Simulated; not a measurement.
Two states of NbSiIr

```
Ir Si Nb
1.0
     3.66180    0.00000    0.00000
    -0.10823   -3.45579    0.00000
     0.00000    0.00000   22.90052
Ir Si Nb
2 2 2
Direct
  0.38741 0.72088 0.37117
  0.90386 0.29445 0.42804
  0.91702 0.78292 0.58973
  0.85514 0.32099 0.53752
  0.39280 0.76947 0.50326
  0.33974 0.27838 0.62883
```

Level: r2SCAN, dipole correction along c with an applied field of -0.163 V/Å; 500 eV; 5×5×1 (shifted by 0.5, 0.5, 0 steps) mesh; fermi-dirac occupations (width 0.1 eV); the program, fixed geometry.

State A: no moments (no spin polarisation). State B: Ir1 down, Ir2 down (collinear spin).

Question: Compare the two self-consistent states.

Answer: State B is lower by 18.7 meV an atom at zero smearing; in free energy at this smearing B lies -13.4 meV an atom from A.

```json
{"state": "A", "free energy (meV/atom)": "13.4", "largest moment in a small sphere (μB)": "0.00", "net moment (μB/cell)": "0.00", "gap on mesh (eV)": "metal", "pressure (GPa)": "-3.6", "largest force (eV/Å)": "6.23"}
{"state": "B", "free energy (meV/atom)": "0.0", "largest moment in a small sphere (μB)": "1.27", "net moment (μB/cell)": "1.75", "gap on mesh (eV)": "metal", "pressure (GPa)": "-3.2", "largest force (eV/Å)": "6.27"}
```

Origin: a slab in vacuum, so it need not be a known compound. Caveats: the exchange-correlation potential is rough where the density is thin; the k mesh is coarse if the cell is a metal; atoms or cell far from equilibrium; stress is the mean over slab and vacuum.

Of two timed runs behind this (inputs of 6 atoms), the shorter took 4 min of wall time and the longer 7.6 min, on one thread (processor not recorded). The program was a development build.
